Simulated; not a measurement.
An input:

```yaml
crystal:
  lattice:
    - [2.2656737714, 0.0, 0.0]
    - [-1.1328368857, 1.9621310427, 0.0]
    - [0.0, 0.0, 3.5587036811]
  atoms:
    - { symbol: Be, position: [0.3333333333, 0.6666666667, 0.25] }
    - { symbol: Be, position: [0.6666666667, 0.3333333333, 0.75] }
hamiltonian:
  xc: pbe
  pseudopotentials:
    kind: paw
    paw:
      Be: "pseudopotentials/Be.paw"
basis:
  ecutwfc: 420
  fft_grid_basis: typed
kpoints:
  mp_grid: { grid: [16, 16, 9], shift: [0, 0, 0] }
magnetization:
  spin_polarized: false
scf:
  occupations: { method: methfessel_paxton, width: 0.6 }
  lower_state_search: "off"
output:
  stress: true
```

Terminal output

```
Engine: dft, x86_64-unknown-linux-gnu
Pseudopotentials: kind: paw
Pseudopotential: Be, paw, valence charge 2, recommended cutoff 420 eV (normal) 
Functional definition: PBE
  parameter kappa = 0.804
  parameter beta = 0.06672455060314922
  exchange = pbe_x(kappa = kappa, mu = beta*pi^2/3)
  correlation = pbe_c(beta = beta)
Crystal: 2 atoms, lattice volume = 15.820 Å³
Basis set: ecut = 420 eV, 311 PW (Γ)
Bands: 6, of which v1, the nominal top of the filled ones, is band 2 counted from 1 (1 counted from 0)
Symmetry: 24 space group operations
Space group: P63/mmc (ITA 194), of the structure as read, at distance tolerance 2.5e-5 Å
k-points: 150 of 2304
Non-local potential: Be, projectors of the file, l = 0: 2, l = 1: 2, l = 2: 1
PAW form: soft (Blöchl's): semilocal exchange-correlation on the pseudo side does not see the compensation charge
PAW one-centre angular grid: Be, 110 points (default); XC on 64 Gauss nodes
Initial density: superposition of atomic densities (neutral atoms: chi_scale 0, normalization atom), corrected by the library's trained network
Initial wavefunctions: pseudopotential atomic-orbital guess
Functional: x = pbe(κ = 0.804, μ = 0.2195149727645171), c = pbe(β = 0.06672455060314922)
SCF iter   1: F=—  HF=-185.530269 eV  |F-HF|=—  |Δ(HF+E_count)|=         —  Δρ=1.17e-3  dr2=1.50e-4  ethr=1.77e-3  ⟨swp⟩=5.2  Hψ=7427  notcnv=0
SCF iter   2: F=—  HF=-185.530328 eV  |F-HF|=—  |Δ(HF+E_count)|=   5.89e-5  S|Δr|=    0.00e0  Δρ=7.28e-4  dr2=5.99e-5  ethr=3.74e-6  ⟨swp⟩=1.5  Hψ=2192  notcnv=0
SCF iter   3: F=—  HF=-185.530305 eV  |F-HF|=—  |Δ(HF+E_count)|=   2.31e-5  S|Δr|=    0.00e0  Δρ=2.64e-5  dr2=5.82e-8  ethr=2.50e-9  ⟨swp⟩=3.2  Hψ=2898  notcnv=0
SCF iter   4: F=-185.530304 eV  HF=-185.530304 eV  |F-HF|=4.08e-11  |Δ(HF+E_count)|=   2.72e-7  S|Δr|=    0.00e0  Δρ=2.54e-6  dr2=6.29e-10  ethr=1.46e-9  ⟨swp⟩=3.1  Hψ=1989  notcnv=0
SCF 1 converged in 4 iterations: F = -185.530304 eV  dr2 = 6.29e-10
SCF converged after 4 iterations
Stability not checked: this state was not tested for a lower state beside it, because cold or Methfessel-Paxton smearing, or corrected tetrahedra, fill the levels in a way that the test cannot read (fill_not_monotonic; see scf.lower_state_search)
Free energy (F): -185.530304 eV
Harris-Foulkes:  -185.530304 eV  (|F-HF|=4.08e-11)
Internal energy: -185.537239 eV  (E = F + TS)
E sigma→0 (E₀):  -185.532038 eV
Entropy (-TS):   0.006935 eV (3.467 meV/atom)
Fermi energy:    8.056425 eV
Step filling:    the computed levels leave a gap of 0.0521 eV = 0.1 smearing widths at the electron count; against every level under it full and every level over it empty, smearing changes F+E_penalty+E_count by +1.938 meV and its σ→0 estimate by +0.204 meV
--- Per-component energies (eV) ---
  E_band       = 12.255527
  E_kinetic    = 42.052305
  E_local      = 5.663446  (includes V_loc(G=0)·N_el)
  E_nonlocal   = 8.886716
  E_hartree    = 0.082703
  E_xc         = -39.600167
  E_vxc        = -41.658281  (∫ρ·V_xc dr)
  E_paw        = -119.149854  (= ΣΔE_a)
  E_vpaw       = -2.854071  (= ΣTr[D̂ρ^β])
  E_aug_tail   = -0.000001  (compensation charges beyond the density's cutoff)
  E_ewald      = -83.472388
  E_smearing   = 0.006935  (= −TS)
  E_closure    = -0.000000  (closes the sum)
  Σ components = -185.530304   (vs F -185.530304, Δ=0.00e0)
--- Stress (GPa, compression-positive) ---
       -0.036168      -0.000000       0.000000
        0.000000      -0.036168       0.000000
        0.000000       0.000000      -0.060730
  P = ⅓ Tr σ = -0.0444 GPa (-0.444 kbar)
```

Command:

```sh
dft run input.yaml --threads 1 --pin off --max-ram 3584MiB --backend cpu --events-out ev --progress --plain --runs-dir out
```

On 1 thread of Intel(R) Xeon(R) Platinum 8259CL CPU @ 2.50GHz (Skylake/Cascade Lake) (shared host) this took about 1.5 s of wall time and 1.5 s of CPU time.
